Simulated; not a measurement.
Level of theory: DFT PBE, scalar-relativistic, plane waves, PAW. All cells share a 420 eV cutoff and Γ-centred k meshes spaced at most about 0.3 Å⁻¹ (about 0.25 or finer for metals, 2π included). No spin polarisation.

These are static total energies at zero pressure.

Two forms of LaNb2N3 were relaxed alike.

A.

```cif
data_structure
_symmetry_space_group_name_H-M 'P4/mmm'
_symmetry_Int_Tables_number 123
_cell_length_a 3.4835
_cell_length_b 3.4835
_cell_length_c 6.6408
_cell_angle_alpha 90.000
_cell_angle_beta 90.000
_cell_angle_gamma 90.000
_cell_volume 80.59
loop_
_atom_site_label
_atom_site_type_symbol
_atom_site_symmetry_multiplicity
_atom_site_Wyckoff_symbol
_atom_site_fract_x
_atom_site_fract_y
_atom_site_fract_z
_atom_site_occupancy
La1 La 1 a 0.00000 0.00000 0.00000 1
Nb1 Nb 2 h 0.50000 0.50000 0.67164 1
N1 N 2 g 0.00000 0.00000 0.60932 1
N2 N 1 c 0.50000 0.50000 0.00000 1
```

B.

```cif
data_structure
_symmetry_space_group_name_H-M 'Cmmm'
_symmetry_Int_Tables_number 65
_cell_length_a 5.5035
_cell_length_b 10.4270
_cell_length_c 3.1949
_cell_angle_alpha 90.000
_cell_angle_beta 90.000
_cell_angle_gamma 90.000
_cell_volume 183.34
loop_
_atom_site_label
_atom_site_type_symbol
_atom_site_symmetry_multiplicity
_atom_site_Wyckoff_symbol
_atom_site_fract_x
_atom_site_fract_y
_atom_site_fract_z
_atom_site_occupancy
La1 La 2 a 0.00000 0.00000 0.00000 1
Nb1 Nb 4 f 0.75000 0.25000 0.50000 1
N1 N 4 i 0.00000 0.23905 0.00000 1
N2 N 2 c 0.50000 0.00000 0.50000 1
```

Question: Which is lower in energy, and by how much?

Answer: B is lower, by 58 meV/atom. A has space group P4/mmm (No. 123), 13.4 Å³/atom and no gap on its mesh; B has space group Cmmm (No. 65), 15.3 Å³/atom and no gap. Counting N atoms around La and Nb (those within 1.25 times the shortest such distance or 1.15 times the sum of covalent radii; a plus sign parts nearer from farther groups), A has La 6, Nb 1+4 and B has La 2+4, Nb 4. A holds N–N pairs (shortest 1.45 Å); in B the shortest N–N distance is 2.76 Å. The lower one is the more open, so pressure narrows the difference. In A, La is surrounded by 6 N at 2.46–2.59 Å and 8 Nb at 3.29 Å; Nb has 1 N at 2.18 Å, 1 Nb at 2.28 Å, 4 N at 2.50 Å, 4 N at 3.09 Å and 4 La at 3.29 Å; N on a site of symmetry 4mm is surrounded by 1 N at 1.45 Å, 4 Nb at 2.50 Å and 1 La at 2.59 Å; 1 more site not described. In B, La has 2 N at 2.49 Å, 4 N at 3.18 Å, 2 La at 3.19 Å and 8 Nb at 3.35 Å; around Nb lie 4 N at 2.11 Å, 2 Nb at 2.75 Å, 2 N at 2.95 Å, 2 Nb at 3.19 Å and 4 La at 3.35 Å; around N on a site of symmetry m2m lie 4 Nb at 2.11 Å, 1 La at 2.49 Å, 2 N at 2.76 Å and 4 N at 3.16–3.19 Å; 1 more site not described. Both come from invented guesses. The lowest form computed isn't among them: it has space group P6/mmm (No. 191), 13.4 Å³/atom and lies 0.46 eV/atom below the best shown.

Cells relaxed within their symmetry can be saddle points. Some candidate types were left out of the draw beforehand, so a known form may be missing.
